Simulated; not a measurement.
input.yaml:

```yaml
crystal:
  lattice:
    - [3.9224714683, 0.0, 0.0]
    - [-1.9612357342, 3.3969599371, 0.0]
    - [0.0, 0.0, 7.3269882348]
  atoms:
    - { symbol: Nd, position: [0.0, 0.0, 0.0], spin: 3.4 }
    - { symbol: Nd, position: [0.0, 0.0, 0.5], spin: 3.4 }
    - { symbol: S, position: [0.3333333333, 0.6666666667, 0.25] }
    - { symbol: S, position: [0.6666666667, 0.3333333333, 0.75] }
basis:
  ecutwfc: 420
  ecutrho_ratio: 4
kpoints:
  mp_grid: { grid: [8, 8, 4] }
  band_path:
    path:
      - [[0.0, 0.0, 0.0], [0.5, 0.0, 0.0], [0.33333333, 0.33333333, 0.0], [0.0, 0.0, 0.0], [0.0, 0.0, 0.5], [0.5, 0.0, 0.5], [0.33333333, 0.33333333, 0.5], [0.0, 0.0, 0.5]]
      - [[0.5, 0.0, 0.5], [0.5, 0.0, 0.0]]
      - [[0.33333333, 0.33333333, 0.5], [0.33333333, 0.33333333, 0.0]]
    npoints: 14
hamiltonian:
  xc: pbe
  hubbard: { sites: [{ species: Nd, l: f, u_eff: 6.0 }] }
scf:
  occupations: { method: gaussian, width: 0.05 }
  lower_state_search: "off"
  n_extra_bands: 29
output:
  forces: true
  stress: true
  eigenvalues: true
  populations: true
  hubbard: { sites: [{ species: Nd, l: f }] }
  dos: { projected: true, de: 0.02, nscf_kmesh: { grid: [12, 12, 6] } }
  bader: true
  write_density: true
  write_potential: true
  elf: true
  volumetric_format: npy
magnetization:
  spin_polarized: true
checkpoint:
  read: start.run
```

Launched as:
```sh
dft run input.yaml --threads 2 --pin off --max-ram 2662MiB --backend cpu --events-out ev --progress --plain --runs-dir out
```

The folder start.run holds the converged state of an earlier run on the same cell; the run starts from that state's density and uses only the symmetry operations that the state has.

The start was a prototype's sites filled with these elements. The Crystallography Open Database lists the compound in space group Fm-3m (rock salt), so this is a trial structure.

Problem. Predict the main results.

Solution. Pressure 0.0 GPa, gap on the mesh zero (metallic), site spin moments Nd 3.09 μB (PBE+U, scalar-relativistic).

The output:

```
Nd: projections on atomic orbitals take those of the free atom [Kr 4d10] 4f4 5s2 5p6 5d0 6s2, of charge +0.00 (hamiltonian.pseudopotentials.projection_atoms); the dataset's partial waves leave at most 1.1e-3 of an orbital's norm unspanned inside its sphere
S: projections on atomic orbitals take those of the free atom [Ne] 3s2 3p4, of charge +0.00 (hamiltonian.pseudopotentials.projection_atoms); the dataset's partial waves leave at most 1.6e-7 of an orbital's norm unspanned inside its sphere
scf.n_extra_bands = 29 over 20 filled bands (N_el = 40.0): the run solves 49 bands
Pseudopotentials: kind: paw
Pseudopotential: Nd, paw, valence charge 14, recommended cutoff 420 eV (normal), Nd.paw
Pseudopotential: S, paw, valence charge 6, recommended cutoff 420 eV (normal), S.paw
Crystal: 4 atoms, lattice volume = 97.628 Å³
Basis set: ecut = 420 eV, 1921 PW (Γ), exchange–correlation on 54×54×100 points (8 copies of the dense FFT grid, shifted against one another)
Bands: 49, of which v1, the nominal top of the filled ones, is band 20 counted from 1 (19 counted from 0)
Symmetry: 12 space group operations
k-points: 35 of 256
Initial density: read from a saved state, or passed on in memory by an earlier SCF of this step, an earlier step, the calling program or the single point that the run made first
Starting moments: Σ|m| = 6.8 μB on 2 of 4 sites; this step starts from the density that it was given
Initial wavefunctions: pseudopotential atomic-orbital guess
Functional: x = pbe(κ = 0.804, μ = 0.21951), c = pbe(β = 0.06672)
iter 1 solved again at ethr=1.51e-8 eV; its pass at ethr=3.10e-3 eV (dr2=6.03e-6 eV) is discarded
```

SCF trace (energy estimate counted from the last row):
```
iteration  ΔE (eV)  density residual (eV)  M (μB)
        1  1.0e-06               6.11e-12   6.631
        2    0.000               4.15e-12   6.631
```

```
SCF 1 converged in 2 iterations: F = -16471.953959 eV  dr2 = 4.15e-12
NSCF: frozen V_eff on 129 k-points
NSCF: frozen V_eff on 100 k-points
SCF converged after 2 iterations
Magnetization: 6.6313 μB (23.3157 up, 16.6843 down)
Absolute magnetization: 6.7582 μB (∫|ρ↑−ρ↓|, with the PAW one-centre terms)
Per-site moments (μB) at R_I (Å): [(3.09048, 1.20149), (3.09048, 1.20149), (-0.02461, 1.20149), (-0.02461, 1.20149)]
Free energy (F): -16471.953959 eV
E sigma→0 (E₀):  -16471.952258 eV
Entropy (-TS):   -0.003401 eV (-0.850 meV/atom)
Fermi energy:    12.295670 eV
--- Forces (eV/Å), atoms counted from 1 ---
  atom   1  Nd     0.00000000     0.00000000     0.00000000
  atom   2  Nd     0.00000000     0.00000000     0.00000000
  atom   3  S      0.00000000     0.00000000     0.00000000
  atom   4  S      0.00000000     0.00000000     0.00000000
--- Stress (GPa, compression-positive) ---
        0.003359       0.000000       0.000000
        0.000000       0.003359       0.000000
        0.000000       0.000000      -0.006463
  P = ⅓ Tr σ = 0.0001 GPa (0.001 kbar)
--- Löwdin populations: 4 sites ---
  site symbol       q [e]    m [muB]
     0     Nd     13.8652     3.3303
     1     Nd     13.8652     3.3303
     2      S      6.0732    -0.0420
     3      S      6.0732    -0.0420
--- Bader charges: 4 sites ---
  site symbol  charge [e]  shift [e]    m [muB]
     0     Nd      1.4441     0.0000     3.2422
     1     Nd      1.4441     0.0000     3.2422
     2      S     -1.4441     0.0000     0.0735
     3      S     -1.4441     0.0000     0.0735
  estimated error of the sums over rays = 4.7e-4 e
--- Occupation matrices: 2 shells (run DFT+U table (all-electron-ortho-atomic); ε = 1.25e-3) ---
  Nd0 f_4F up     Tr n = 3.0479  λ = 0.004 0.019 0.019 0.024 0.994 0.994 0.994
  Nd0 f_4F dn     Tr n = 0.0447  λ = 0.001 0.004 0.004 0.004 0.009 0.011 0.011
  Nd1 f_4F up     Tr n = 3.0479  λ = 0.004 0.019 0.019 0.024 0.994 0.994 0.994
  Nd1 f_4F dn     Tr n = 0.0447  λ = 0.001 0.004 0.004 0.004 0.009 0.011 0.011
```

Run time: 53 s on 2 threads of Arm Neoverse V2, with other jobs on the host, peak memory 1 GiB.

With a Hubbard U or exact exchange the result depends on the state in which the open shell ends, and a lower one can't be excluded. No spin–orbit coupling, a notable omission for heavy elements. The order of the orbitals lowers the symmetry: the run keeps 12 of the 24 point operations that the cell and its moments have. Site moments are of spin, integrated over atomic spheres. Only parallel moments were tried, so the real magnetic order may be another.

A lower state of the open shells can't be excluded, and forces and pressures are less sure for it.
